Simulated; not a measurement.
Computed with an electronic-structure code, DFT PBE, scalar-relativistic, plane waves, PAW. Settings: cutoff 420 eV, Γ-centred meshes spaced at most about 0.3 Å⁻¹, and about 0.25 Å⁻¹ or finer for metals (2π included), Gaussian smearing. No spin polarisation.

Each guess is relaxed in cell and atoms at zero pressure, on a coarse mesh first where it starts far from rest and then on a converged one. The steps can't lower the symmetry of the start, but it can rise. Energies are static (0 K, no zero-point motion).

Two unrelaxed guesses for Si2Sn:

A.

```
Si Sn
1.0
     3.04856    0.00000    0.00000
    -1.52428    2.64013    0.00000
     0.00000    0.00000   14.52768
Si Sn
4 2
Cartesian
  0.0000 1.7601 1.2106
  0.0000 1.7601 6.0532
  1.5243 0.8800 13.3171
  1.5243 0.8800 8.4744
  0.0000 1.7601 10.8958
  1.5243 0.8800 3.6319
```

B.

```
Si Sn
1.0
     3.59230    0.00000    0.00000
    -1.79615    3.11102    0.00000
     0.00000    0.00000   10.46262
Si Sn
4 2
Cartesian
  1.7962 1.0370 0.8719
  1.7962 1.0370 7.8470
  0.0000 2.0740 2.6157
  0.0000 2.0740 9.5908
  1.7962 1.0370 4.3595
  0.0000 2.0740 6.1032
```

Question: Do they relax into the same structure? If not, which is lower?

Answer: No. A ends lower, by 28 meV/atom. A: P6_3/mmc at 19.5 Å³/atom → P6_3/mmc at 21.6 Å³/atom; B: P-3m1 at 19.5 Å³/atom → P-3m1 at 21.3 Å³/atom. Counting Si atoms around Sn (those within 1.25 times the shortest such distance or 1.15 times the sum of covalent radii; the shortest distance is added where it is long for a bond), the end of A has Sn 8 from 3.1 Å and the end of B has Sn 4 from 3.0 Å. End of A. Conventional cell: a = 3.700 Å, c = 10.939 Å. Si has 3 Si at 2.38 Å and 4 Sn at 3.08–3.26 Å; Sn is surrounded by 8 Si at 3.08–3.26 Å and 6 Sn at 3.70 Å. End of B. Conventional cell: a = 3.660 Å, c = 11.005 Å. Around Si on its first site lie 3 Si at 2.39 Å, 3 Si at 2.87 Å, 1 Si at 3.06 Å and 1 Sn at 3.22 Å; Si on its second site has 3 Si at 2.39 Å and 3 Sn at 2.98 Å; Sn has 3 Si at 2.98 Å, 1 Si at 3.22 Å, 3 Sn at 3.37 Å and 6 Sn at 3.66 Å.

Ends held by symmetry can be saddle points. Neither end is the lowest form computed: that has Si and Sn ordered on diamond sites, space group P-3m1 (No. 164) and lies 139 meV/atom below the better end. Even the lowest of the cells shown lies +0.27 eV/atom against the elements. For metals, differences of a few meV/atom aren't resolved. Weakly bound directions are ill-defined at this level, which has no dispersion term (P-3m1), and this can change margins and order among such cells. Some structure types and database cells were kept out of the candidates from the start, so a known form may be missing.
